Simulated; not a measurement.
**Calculated with an electronic-structure code: YPb3, relaxation**

Launch command:

```bash
dft run input.yaml --threads 2 --pin off --max-ram 3584MiB --backend cpu --events-out ev --progress --plain --runs-dir out
```

The input file (plane waves):

```yaml
crystal:
  lattice:
    - [4.80900361, -0.02881946, -4.71892086]
    - [-0.02993473, 4.74194689, -0.00111527]
    - [4.89259403, -0.03104999, 4.80251028]
  atoms:
    - { symbol: Pb, position: [0.255111, 0.447106, 0.693362] }
    - { symbol: Pb, position: [0.765595, 0.50975, 0.194834] }
    - { symbol: Pb, position: [0.983252, 0.005534, 0.475562] }
    - { symbol: Pb, position: [0.541593, 0.93754, 0.040165] }
    - { symbol: Pb, position: [0.205169, 0.530156, 0.234826] }
    - { symbol: Pb, position: [0.728684, 0.563606, 0.723861] }
    - { symbol: "Y", position: [0.995006, 0.068893, 0.038947] }
    - { symbol: "Y", position: [0.503094, 0.020415, 0.48639] }
kpoints:
  mp_grid: { grid: [3, 4, 3], shift: [0.5, 0.0, 0.5] }
magnetization:
  spin_polarized: false
scf:
  occupations: { method: fermi_dirac }
  lower_state_search: "off"
hamiltonian:
  pseudopotentials: { kind: paw }
  xc: r2scan
basis:
  ecutwfc: 500
  fft_grid_basis: typed
relax:
  max_steps: 80
  cell: { p_target: 0.0 }
output:
  forces: true
  stress: true
  eigenvalues: true
  populations: true
  elf: true
  write_potential: true
  volumetric_format: npy
  dos:
    e_range: [-12, 8]
    de: 0.05
    projected: { site_lists: { Pb: [Pb], "Y": ["Y"] } }
  bader: false
checkpoint:
  read: saved_state
```

Origin of the cell: a known structure type with other elements, at an estimated volume, so it need not be a known compound.

The smearing width isn't typed, so it takes its default of 0.1 eV.

The saved state is a converged single point of the same cell.

Steps («new basis» is an SCF on plane waves selected anew at the same cell):

| step | ΔF (meV/atom) | max force component (eV/Å) | P (GPa) | volume (Å³) | SCF iterations | step was |
| --- | --- | --- | --- | --- | --- | --- |
| 1 | 0.0 | 2.718 | 9.23 | 218.99 | 6 | accepted |
| 2 | -223.1 | 1.232 | 1.95 | 231.63 | 9 | accepted |
| 3 | -290.3 | 0.708 | 1.91 | 225.96 | 9 | accepted |
| 4 | -325.4 | 0.062 | 0.34 | 229.65 | 9 | accepted |
| 5 | -326.4 | 0.004 | 0.02 | 230.94 | 7 | accepted |
| 6 | -326.8 | 0.001 | 0.02 | 231.01 | 7 | accepted |
| 7 | -326.5 | 0.011 | 0.06 | 230.98 | 8 | rejected |
| 8 | -327.2 | 0.001 | 0.01 | 231.14 | 11 | accepted |
| 9 | -327.3 | 0.004 | 0.00 | 231.17 | 7 | accepted |
| 10 | -327.3 | 0.001 | 0.00 | 231.17 | 7 | accepted |
| 11 | -327.4 | 0.000 | 0.00 | 231.15 | 7 | accepted |
| 12 | -327.5 | 0.000 | 0.01 | 231.15 | 5 | new basis |

The starting structure.

Space group P1 (No. 1); the run's cell has a = 6.738 Å, b = 4.742 Å, c = 6.856 Å, α = 90.53°, β = 88.92°, γ = 90.49°. Shortest distances: Pb–Pb 2.77 Å, Pb–Y 2.80 Å.

After:

Space group P4/mmm (No. 123); the run's cell has a = 6.791 Å, b = 5.013 Å, c = 6.791 Å, α = 90.00°, β = 89.99°, γ = 90.00°. Shortest distances: Pb–Y 3.40 Å, Pb–Pb 3.40 Å.

```
CELL_PARAMETERS angstrom
4.80204 -0.00071 -4.80144
0.00058 5.01252 0.00003
4.80217 -0.00075 4.80157
ATOMIC_POSITIONS crystal
Pb 0.24719 0.51036 0.73599
Pb 0.74719 0.51038 0.23600
Pb 0.99719 0.01038 0.48598
Pb 0.49718 0.01035 0.98601
Pb 0.24719 0.51038 0.23598
Pb 0.74720 0.51038 0.73600
Y 0.99716 0.01048 0.98597
Y 0.49721 0.01028 0.48601
```

* Free energy lowered by: 327.5 meV/atom
* Volume change: 5.55 %
* Final pressure: 0.01 GPa
* Relaxation steps listed: 12

Caveats: no spin-orbit coupling, though heavy elements are present; the k mesh is coarse if the cell is a metal.

Time: 9.5 min on 2 threads of Arm Neoverse V1 (shared host), peak memory 0.94 GiB, from a saved density.
